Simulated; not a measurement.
An input for a plane-wave PAW code:

```yaml
crystal:
  lattice:
    - [0.0, 3.8726872481, 3.8726872481]
    - [3.8726872481, 0.0, 3.8726872481]
    - [3.8726872481, 3.8726872481, 0.0]
  atoms:
    - { symbol: Sr, position: [0.75, 0.75, 0.75] }
    - { symbol: Sr, position: [0.5, 0.5, 0.5] }
    - { symbol: Ir, position: [0.125, 0.125, 0.125] }
    - { symbol: Ir, position: [0.625, 0.125, 0.125] }
    - { symbol: Ir, position: [0.125, 0.625, 0.125] }
    - { symbol: Ir, position: [0.125, 0.125, 0.625] }
basis:
  ecutwfc: 500
  ecutrho_ratio: 4
kpoints:
  mp_grid: { grid: [6, 6, 6] }
hamiltonian:
  xc: r2scan
scf:
  occupations: { method: gaussian, width: 0.05 }
output:
  forces: true
  stress: true
  eigenvalues: true
```

Launched as:
```sh
dft run input.yaml --threads 4 --pin off --max-ram 7168MiB --backend cpu --events-out ev --progress --plain --runs-dir out
```

The compound is reported in the structure type of the start.

Task: Before reading the output: what should come out?

Result: Pressure -3.0 GPa, gap on the mesh zero (metallic) (r²SCAN, scalar-relativistic).

What the program printed, in part:

```
Pseudopotentials: kind: paw
Pseudopotential: Sr, paw, valence charge 10, recommended cutoff 500 eV (meta_gga), Sr.paw
Pseudopotential: Ir, paw, valence charge 17, recommended cutoff 500 eV (meta_gga), Ir.paw
Crystal: 6 atoms, lattice volume = 116.163 Å³
Basis set: ecut = 500 eV, 2891 PW (Γ), exchange–correlation on 160×160×160 points (64 copies of the dense FFT grid, shifted against one another)
Bands: 53, of which v1, the nominal top of the filled ones, is band 44 counted from 1 (43 counted from 0)
Symmetry: 48 space group operations
Space group: Fd-3m (ITA 227), of the structure as read, at distance tolerance 4.9e-5 Å
k-points: 16 of 216
Initial density: superposition of atomic densities (neutral atoms: chi_scale 0, normalization atom), corrected by the library's trained network
Initial wavefunctions: pseudopotential atomic-orbital guess
Functional: x = r2scan, c = r2scan; τ floored in thin density (d = 2e-4 eV/Å³)
```

SCF trace (energy estimate counted from the last row):
| iteration | ΔE (eV) | density residual (eV) |
| --- | --- | --- |
| 1 | 0.173 | 3.72e-1 |
| 2 | -0.013 | 9.52e-2 |
| 3 | -1.1e-03 | 7.89e-3 |
| 4 | -1.7e-04 | 1.23e-3 |
| 5 | -8.0e-06 | 1.21e-4 |
| 6 | -2.0e-06 | 3.15e-6 |
| 7 | 0.000 | 1.16e-7 |
| 8 | 0.000 | 5.34e-9 |

```
SCF 1 converged in 8 iterations: F = -54907.069837 eV  dr2 = 5.34e-9
SCF converged after 8 iterations
Free energy (F): -54907.069837 eV
E sigma→0 (E₀):  -54907.066008 eV
Entropy (-TS):   -0.007657 eV (-1.276 meV/atom)
Fermi energy:    16.590150 eV
--- Per-component energies (eV) ---
  E_band       = -933.197306
  E_kinetic    = 2987.065087
  E_local      = -7812.687393  (includes V_loc(G=0)·N_el)
  E_nonlocal   = 705.152592
  E_hartree    = 2909.226705
  E_xc         = -1348.424204
  E_vxc        = -1689.444639  (∫ρ·V_xc dr)
  E_paw        = -42431.307864  (= ΣΔE_a)
  E_vpaw       = -1044.153584  (= ΣTr[D̂ρ^β])
  E_aug_tail   = -0.000043  (compensation charges beyond the density's cutoff)
  E_vtau       = 102.422071  (kinetic-family band-sum trace: ∫τ·v_τ [+ j·A + Jᵃ·Aᵃ] dr)
  E_ewald      = -9914.527413
  E_core_change = -1.559647  (= ΣΔE_core)
  E_smearing   = -0.007657  (= −TS)
--- Forces (eV/Å), atoms counted from 1 ---
  atom   1  Sr     0.00000000     0.00000000     0.00000000
  atom   2  Sr     0.00000000     0.00000000     0.00000000
  atom   3  Ir     0.00000000     0.00000000     0.00000000
  atom   4  Ir     0.00000000     0.00000000     0.00000000
  atom   5  Ir     0.00000000     0.00000000     0.00000000
  atom   6  Ir     0.00000000     0.00000000     0.00000000
--- Stress (GPa, compression-positive) ---
       -2.989452       0.000000       0.000000
        0.000000      -2.989452       0.000000
        0.000000       0.000000      -2.989452
  P = ⅓ Tr σ = -2.9895 GPa (-29.895 kbar)
```

Cost: 2.5 s on 4 threads of Intel(R) Xeon(R) Platinum 8488C (Sapphire Rapids) (shared host), peak memory 0.79 GiB.

These numbers lack spin–orbit coupling.
